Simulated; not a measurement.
Method: DFT PBE, scalar-relativistic, plane waves, PAW. Cutoff 420 eV, Γ-centred meshes of about 0.25 Å⁻¹ or finer for metals and 0.3 Å⁻¹ for insulators (2π included), Gaussian smearing. These runs have no spin polarisation.

Temperature and zero-point effects are left out.

Compare these two cells of CuGe₃Sb₂I, each relaxed at this level.

A. Space group Pmm2 (No. 25), orthorhombic, a = 4.100 Å, b = 10.014 Å, c = 4.415 Å. Cu is surrounded by 4 Ge at 2.52–2.66 Å and 4 Sb at 2.94 Å; Ge on a site of symmetry m is surrounded by 2 Cu at 2.52–2.66 Å, 1 Ge at 2.71 Å and 2 Sb at 2.73 Å; Ge on a site of symmetry mm2 has 4 I at 3.00–3.03 Å and 2 Sb at 3.01 Å; around Sb lie 2 Ge at 2.73 Å, 2 Cu at 2.94 Å and 1 Ge at 3.01 Å; I has 4 Ge at 3.00–3.03 Å.

B. Space group P-6m2 (No. 187), hexagonal, a = 4.199 Å, c = 12.720 Å. Around Cu lie 3 Ge at 2.42 Å and 6 Ge at 3.13 Å; around Ge on a site of symmetry 3m lie 3 Sb at 2.79 Å, 3 Cu at 3.13 Å and 3 Ge at 3.13 Å; around Ge on a site of symmetry -6m2 lie 3 Cu at 2.42 Å, 6 Ge at 3.13 Å and 2 Sb at 3.36 Å; Sb has 3 Ge at 2.79 Å, 1 I at 3.00 Å and 1 Ge at 3.36 Å; I has 2 Sb at 3.00 Å.

Task: Which is lower in energy, and by how much?

Result: A is lower, by 45 meV/atom. A has space group Pmm2 (No. 25), 25.9 Å³/atom and no gap on its mesh; B has space group P-6m2 (No. 187), 27.7 Å³/atom and no gap. The shortest distance is 2.52 Å (Cu–Ge) in A and 2.42 Å (Cu–Ge) in B. The denser one is the lower, and pressure would at first widen the difference. Even the lower one lies +0.16 eV/atom against the reference forms of the elements (uncorrected), so neither is stable at this level. Both come from trial cells of a structure search.

Spin–orbit coupling, which can matter for I and Sb, is left out. No Hubbard U is applied to the 3d shell of Cu. Trial moments fell under 0.15 μB along the way in Pmm2 and P-6m2; another start might hold them. Cells relaxed within their symmetry can be saddle points.

Time and hardware: 4 of the runs behind this (PBE cell relaxation; inputs of 7 atoms) needed 4.5 to 7.6 min of wall time each, on 1 to 4 threads of Intel Xeon Platinum 8259CL (Skylake/Cascade Lake). Launch command of the longest: `dft run input.yaml --threads 1 --pin off --max-ram 2560MiB --backend cpu --events-out ev --progress --plain --runs-dir out`. The hosts were shared with other jobs. The program was a development build.
